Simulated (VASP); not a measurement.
# MgF$_{2}$ in VASP 6.6.1, single-point calculation

INCAR

```
PREC = Accurate
NELM = 94
LREAL = .FALSE.
NBANDS = 15
SIGMA = 0.01
NELMIN = 8
ISMEAR = 0
IBRION = -1
ENCUT = 520
ISIF = 2
GGA = PS
LASPH = .TRUE.
EDIFF = 1E-7
LWAVE = .FALSE.
LCHARG = .FALSE.
NSW = 0
```

KPOINTS

```
KPOINTS created by Atomic Simulation Environment
0
Monkhorst-Pack
10 10 10
0 0 0
```

POSCAR

```
Mg F
 1.0000000000000000
    -0.0000000000000000    2.4613375093238576    2.4613375093238576
     2.4613375093238576    0.0000000000000000    2.4613375093238576
     2.4613375093238576    2.4613375093238576    0.0000000000000000
 Mg  F
   1   2
Cartesian
 -0.0000000000000000  0.0000000000000000  0.0000000000000000
  1.2306687546619288  1.2306687546619288  1.2306687546619288
  3.6920062639857858  3.6920062639857858  3.6920062639857858
```

The recommended PBE PAW datasets give the neutral cell 16 valence electrons.

Command

```
mpirun -np 1 vasp_std
```

OSZICAR

```
N       E                     dE             d eps       ncg     rms          rms(c)
DAV:   1     0.558957709279E+02    0.55896E+02   -0.91193E+03  3764   0.999E+02
DAV:   2    -0.151545230842E+02   -0.71050E+02   -0.67185E+02  4232   0.226E+02
DAV:   3    -0.170265443361E+02   -0.18720E+01   -0.18692E+01  3972   0.334E+01
DAV:   4    -0.170326334201E+02   -0.60891E-02   -0.60890E-02  4175   0.222E+00
DAV:   5    -0.170326581175E+02   -0.24697E-04   -0.24697E-04  4014   0.137E-01    0.633E+00
DAV:   6    -0.159082051792E+02    0.11245E+01   -0.24967E+00  3888   0.151E+01    0.199E+00
DAV:   7    -0.158899592941E+02    0.18246E-01   -0.36949E-02  3762   0.162E+00    0.127E+00
DAV:   8    -0.158883275422E+02    0.16318E-02   -0.22141E-02  3608   0.179E+00    0.179E-01
DAV:   9    -0.158883702428E+02   -0.42701E-04   -0.14832E-03  4357   0.363E-01    0.658E-02
DAV:  10    -0.158885445462E+02   -0.17430E-03   -0.19840E-04  3741   0.138E-01    0.104E-02
DAV:  11    -0.158885469253E+02   -0.23791E-05   -0.74623E-06  4084   0.236E-02    0.287E-03
DAV:  12    -0.158885472195E+02   -0.29420E-06   -0.62256E-07  3783   0.641E-03    0.724E-04
DAV:  13    -0.158885472262E+02   -0.66784E-08   -0.12635E-07  3296   0.345E-03
   1 F= -.15888547E+02 E0= -.15888547E+02  d E =-.271551E-93
```

Standard output (part)

```
POSCAR found type information on POSCAR MgF
 POSCAR found :  2 types and       3 ions
 LDA part: xc-table for (Slater+PW92), standard interpolation
 POSCAR, INCAR and KPOINTS ok, starting setup
 WAVECAR not read
 entering main loop
```

From OUTCAR

```
k-points           NKPTS =    110   k-points in BZ     NKDIM =    110   number of bands    NBANDS=     15

   NELECT =      16.0000    total number of electrons

   dimension x,y,z NGX =    28 NGY =   28 NGZ =   28
   dimension x,y,z NGXF=    56 NGYF=   56 NGZF=   56

  energy-cutoff  :      520.00
  volume of cell :       29.82
      direct lattice vectors                 reciprocal lattice vectors
     0.000000000  2.461337509  2.461337509    -0.203141584  0.203141584  0.203141584
     2.461337509  0.000000000  2.461337509     0.203141584 -0.203141584  0.203141584
     2.461337509  2.461337509  0.000000000     0.203141584  0.203141584 -0.203141584

 k-points in reciprocal lattice and weights: KPOINTS created by Atomic Simulation Env
   0.05000000  0.05000000  0.05000000       0.002
   0.15000000  0.05000000  0.05000000       0.006
   0.25000000  0.05000000  0.05000000       0.006
   0.35000000  0.05000000  0.05000000       0.006
   0.45000000  0.05000000  0.05000000       0.006
  -0.45000000  0.05000000  0.05000000       0.006
  -0.35000000  0.05000000  0.05000000       0.006
  -0.25000000  0.05000000  0.05000000       0.006
   ...

 E-fermi :   0.2478

 k-point     1 :       0.0500    0.0500    0.0500
  band No.  band energies     occupation
      1     -21.2416      2.00000
      2     -19.2514      2.00000
      3      -2.6468      2.00000
      4      -2.6388      2.00000
      5      -2.6388      2.00000
      6      -0.6114      2.00000
      7      -0.5766      2.00000
      8      -0.5766      2.00000
      9       6.5013      0.00000
     10      14.8344      0.00000
     11      14.9699      0.00000
     12      14.9699      0.00000
     13      18.4498      0.00000
     14      18.4498      0.00000
     15      21.7793      0.00000

 k-point     2 :       0.1500    0.0500    0.0500
  band No.  band energies     occupation
      1     -21.1710      2.00000
      2     -19.3126      2.00000
      3      -2.7219      2.00000
      4      -2.5801      2.00000
      5      -2.5358      2.00000
      6      -0.9271      2.00000
      7      -0.7415      2.00000
      8      -0.5514      2.00000
      9       6.9682      0.00000
     10      14.4077      0.00000
     11      15.1703      0.00000
     12      15.2368      0.00000
     13      18.4033      0.00000
     14      18.5730      0.00000
     15      22.4934      0.00000

 k-point     3 :       0.2500    0.0500    0.0500
  band No.  band energies     occupation
      1     -21.0027      2.00000
      2     -19.4602      2.00000
      3      -2.7666      2.00000
      4      -2.4800      2.00000
      5      -2.3732      2.00000
      6      -1.4386      2.00000
      7      -1.0253      2.00000
      8      -0.6953      2.00000
      9       7.9614      0.00000
     10      13.7370      0.00000
     11      15.6966      0.00000
     12      15.7546      0.00000
     13      18.4028      0.00000
     14      18.6665      0.00000
     15      23.0172      0.00000

 ...

  Total        0.0171847      0.0171847      0.0171847     -0.0000000     -0.0000000     -0.0000000
  in kB        0.9232283      0.9232283      0.9232283     -0.0000000     -0.0000000     -0.0000000
  external PRESSURE =       0.9232283 kB  Pullay stress =       0.0000000 kB

 POSITION                                       TOTAL-FORCE (eV/Angst)
 -----------------------------------------------------------------------------------
      0.00000      0.00000      0.00000         0.000000      0.000000     -0.000000
      1.23067      1.23067      1.23067         0.000000      0.000000      0.000000
      3.69201      3.69201      3.69201        -0.000000     -0.000000     -0.000000
 -----------------------------------------------------------------------------------
    total drift:                                0.000000      0.000000      0.000000

  FREE ENERGIE OF THE ION-ELECTRON SYSTEM (eV)
  ---------------------------------------------------
  free  energy   TOTEN  =       -15.8885472262 eV

  energy  without entropy=      -15.8885472262  energy(sigma->0) =      -15.88854723
```

It converged. Results: gap between bands v and c on the k mesh 6.40 eV; least direct gap on the k mesh 7.08 eV; pressure 0.1 GPa. Band v is the last that the valence electrons fill when counted band by band, and c is the next.

The shifted mesh misses Γ, so a band edge there is missed.

On sound settings PBEsol gives a gap of 6.28 eV on its mesh and a pressure of 0.1 GPa for the intended cell.

The run took about 47 s on one core of a shared host (Intel Xeon Platinum 8488C) and held 0.19 GiB at most.
